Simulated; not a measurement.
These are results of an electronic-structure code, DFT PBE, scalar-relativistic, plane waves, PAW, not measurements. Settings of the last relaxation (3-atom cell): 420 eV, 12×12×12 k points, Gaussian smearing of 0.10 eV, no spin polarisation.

Formation energies are uncorrected and count from the elements' standard states at the same level.

Q: Propose a candidate for a hexagonal metal that holds B and 1 more element, with a formation energy near −1.07 eV/atom and about 9 Å³ per atom, in a cell of 3 atoms. Its symmetry should be P6/mmm (No. 191).

A: TiB₂, space group P6/mmm (No. 191). Around Ti lie 12 B at 2.38 Å; B has 3 B at 1.75 Å and 6 Ti at 2.38 Å.

```
Ti B
1.0
     3.03174    0.00000    0.00000
    -1.51587    2.62556    0.00000
     0.00000    0.00000    3.22443
Ti B
1 2
Cartesian
  0.0000 0.0000 0.0000
  0.0000 1.7504 1.6122
  1.5159 0.8752 1.6122
```

The volume per atom is 8.56 Å³ and the density is 4.50 g/cm³. The energy over the elements is −1.07 eV/atom and the gap on the 12×12×12 mesh of the 3-atom cell is 0 eV (a metal).

The cell was reached from a generator's guess, though it ends in a space group that the part of the Crystallography Open Database at hand lists for this formula. The answer needn't be unique; the calculation gave this one.

A later test with randomly moved atoms came back to the same energy, though modes that don't fit the test's cell weren't probed.

Wall-clock times with 3 atoms in the input, where recorded: PBE single point, 3.3 s; PBE cell relaxation (2 runs), 3.2 to 13 s each. They ran on one thread of Arm Neoverse V1. Launch command: `dft run input.yaml --threads 1 --pin off --max-ram 2560MiB --backend cpu --events-out ev --progress --plain --runs-dir out`. Each time covers all that its run computed. The hosts were shared, so the times are rough. The program was a development build.
